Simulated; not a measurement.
Input

```yaml
crystal:
  lattice:
    - [2.9009535275, 0.0, 0.0]
    - [-1.4504767637, 2.51229945, 0.0]
    - [0.0, 0.0, 4.5953012972]
  atoms:
    - { symbol: Ti, position: [0.3333333333, 0.6666666667, 0.25] }
    - { symbol: Ti, position: [0.6666666667, 0.3333333333, 0.75] }
hamiltonian:
  xc: pbesol
  pseudopotentials:
    kind: paw_fr
    paw:
      Ti: "pseudopotentials/Ti.paw"
basis:
  ecutwfc: 420
  fft_grid_basis: typed
kpoints:
  mp_grid: { grid: [12, 12, 7], shift: [0, 0, 0] }
magnetization:
  noncollinear: true
  spin_orbit: true
scf:
  occupations: { method: fermi_dirac, width: 0.1 }
```

Output

```
Warning: the record states the generating functional pbe (its physics header spells it `PBE`), which answers neither for hamiltonian.xc's functional nor for the pbesol family's — results may be inconsistent (PPs are generated against a specific XC)
Engine: dft, x86_64-unknown-linux-gnu
Pseudopotentials: kind: paw_fr
Pseudopotential: Ti, paw_fr, valence charge 12, recommended cutoff 420 eV (normal) 
Functional definition: PBEsol
  exchange = pbesol_x
  correlation = pbesol_c
non-collinear run that drives no moment, with spin-orbit: no starting moment large enough to seed its density (crystal.atoms[].spin), no starting occupations that ask for one, no magnetisation constraint and no magnetic field, so the semilocal B_xc is pinned to zero
Crystal: 2 atoms, lattice volume = 33.491 Å³
Basis set: ecut = 420 eV, 627 PW (Γ)
Bands: 32, of which v1, the nominal top of the filled ones, is band 24 counted from 1 (23 counted from 0)
Symmetry: 24 space group operations + 24 with time reversal
Magnetic group: BNS 194.264 (UNI 1494), of the structure as read, at distance tolerance 3.2e-5 Å
k-points: 76 of 1008
Projection manifold: j_resolved (fully-relativistic pseudo-atomic orbitals)
Non-local potential: Ti, projectors of the file, l = 0: 3, l = 1: 4, l = 2: 6, l = 3: 2
PAW form: soft (Blöchl's): semilocal exchange-correlation on the pseudo side does not see the compensation charge
PAW frozen core: Ti, regenerated for the run's functional, and the local potential with it (the file was generated under x = pbe(κ = 0.804, μ = 0.2195149727645171), c = pbe(β = 0.06672455060314922))
PAW one-centre angular grid: Ti, 590 points (default); XC on 96 Gauss nodes
Initial density: superposition of atomic densities (chi_scale 0.1, normalization cell)
Initial wavefunctions: pseudopotential atomic-orbital guess
Functional: x = pbesol(κ = 0.804, μ = 0.12345679012345678), c = pbesol(β = 0.046)
SCF iter   1: F=—  HF=-4948.409692 eV  |F-HF|=—  |Δ(HF+E_count)|=         —  Δρ=6.14e-2  dr2=1.31e0  dr2_m=0.00e0 (ungated)  ethr=3.10e-3  |M|=0.00e0 ∫|m|=0.00e0 μB  |m|>n=0.0e0 m-floor=0.0e0 τ_xc=0.0e0  β_m=0.30  ⟨swp⟩=4.9  Hψ=5850  notcnv=0
SCF iter   2: F=—  HF=-4948.120424 eV  |F-HF|=—  |Δ(HF+E_count)|=   2.89e-1  Δρ=3.80e-2  dr2=5.20e-1  dr2_m=0.00e0 (ungated)  ethr=3.10e-3  |M|=0.00e0 ∫|m|=0.00e0 μB  |m|>n=0.0e0 m-floor=0.0e0 τ_xc=0.0e0  β_m=0.52  ⟨swp⟩=2.1  Hψ=2002  notcnv=0
SCF iter   3: F=—  HF=-4947.961044 eV  |F-HF|=—  |Δ(HF+E_count)|=   1.59e-1  Δρ=6.48e-3  dr2=6.38e-3  dr2_m=0.00e0 (ungated)  ethr=2.17e-3  |M|=0.00e0 ∫|m|=0.00e0 μB  |m|>n=0.0e0 m-floor=0.0e0 τ_xc=0.0e0  β_m=0.69  ⟨swp⟩=3.0  Hψ=2378  notcnv=0
SCF iter   4: F=—  HF=-4947.962469 eV  |F-HF|=—  |Δ(HF+E_count)|=   1.43e-3  Δρ=1.27e-3  dr2=4.74e-4  dr2_m=0.00e0 (ungated)  ethr=2.66e-5  |M|=0.00e0 ∫|m|=0.00e0 μB  |m|>n=0.0e0 m-floor=0.0e0 τ_xc=0.0e0  β_m=0.72  ⟨swp⟩=2.0  Hψ=2536  notcnv=0
SCF iter   5: F=—  HF=-4947.962405 eV  |F-HF|=—  |Δ(HF+E_count)|=   6.39e-5  Δρ=2.26e-4  dr2=1.30e-5  dr2_m=0.00e0 (ungated)  ethr=1.98e-6  |M|=0.00e0 ∫|m|=0.00e0 μB  |m|>n=0.0e0 m-floor=0.0e0 τ_xc=0.0e0  β_m=0.73  ⟨swp⟩=3.0  Hψ=2505  notcnv=0
SCF iter   6: F=—  HF=-4947.962411 eV  |F-HF|=—  |Δ(HF+E_count)|=   5.53e-6  Δρ=9.60e-5  dr2=2.89e-6  dr2_m=0.00e0 (ungated)  ethr=5.42e-8  |M|=0.00e0 ∫|m|=0.00e0 μB  |m|>n=0.0e0 m-floor=0.0e0 τ_xc=0.0e0  β_m=0.80  ⟨swp⟩=2.0  Hψ=1602  notcnv=0
SCF iter   7: F=-4947.962410 eV  HF=-4947.962410 eV  |F-HF|=9.57e-10  |Δ(HF+E_count)|=   6.00e-7  Δρ=2.70e-6  dr2=1.60e-9  dr2_m=0.00e0 (ungated)  ethr=4.17e-10  |M|=0.00e0 ∫|m|=0.00e0 μB  |m|>n=0.0e0 m-floor=0.0e0 τ_xc=0.0e0  ⟨swp⟩=1.1  Hψ=4040  notcnv=0
SCF 1 converged in 7 iterations: F = -4947.962410 eV  dr2 = 1.60e-9
SCF converged after 7 iterations
Magnetization: |M| = 0.0000 μB,  M = (+0.0000, +0.0000, +0.0000) μB
Absolute magnetization: 0.0000 μB (∫|m|)
  site 0: m = (+0.0000, +0.0000, +0.0000) μB, |m| = 0.0000 μB  (R = 1.17 Å)
  site 1: m = (+0.0000, +0.0000, +0.0000) μB, |m| = 0.0000 μB  (R = 1.17 Å)
Free energy (F): -4947.962410 eV
Harris-Foulkes:  -4947.962410 eV  (|F-HF|=9.57e-10)
Internal energy: -4947.887735 eV  (E = F + TS)
E sigma→0 (E₀):  -4947.925072 eV
Entropy (-TS):   -0.074676 eV (-37.338 meV/atom)
Fermi energy:    13.814837 eV
--- Per-component energies (eV) ---
  E_band       = -300.520667
  E_kinetic    = 546.102779
  E_local      = -1586.348379  (includes V_loc(G=0)·N_el)
  E_nonlocal   = 18.810181
  E_hartree    = 652.904629
  E_xc         = -193.853667
  E_vxc        = -243.612776  (∫ρ·V_xc dr)
  E_paw        = -2045.270931  (= ΣΔE_a)
  E_vpaw       = -341.283432  (= ΣTr[D̂ρ^β])
  E_aug_tail   = 0.000212  (compensation charges beyond the density's cutoff)
  E_ewald      = -2340.512344
  E_core_change = 0.279785  (= ΣΔE_core)
  E_smearing   = -0.074676  (= −TS)
  E_closure    = -0.000000  (closes the sum)
  Σ components = -4947.962410   (vs F -4947.962410, Δ=0.00e0)
```

Cost: the run behind this (2 atoms in its input) took 12 s of wall time on one thread (processor not recorded). The program was a development build.
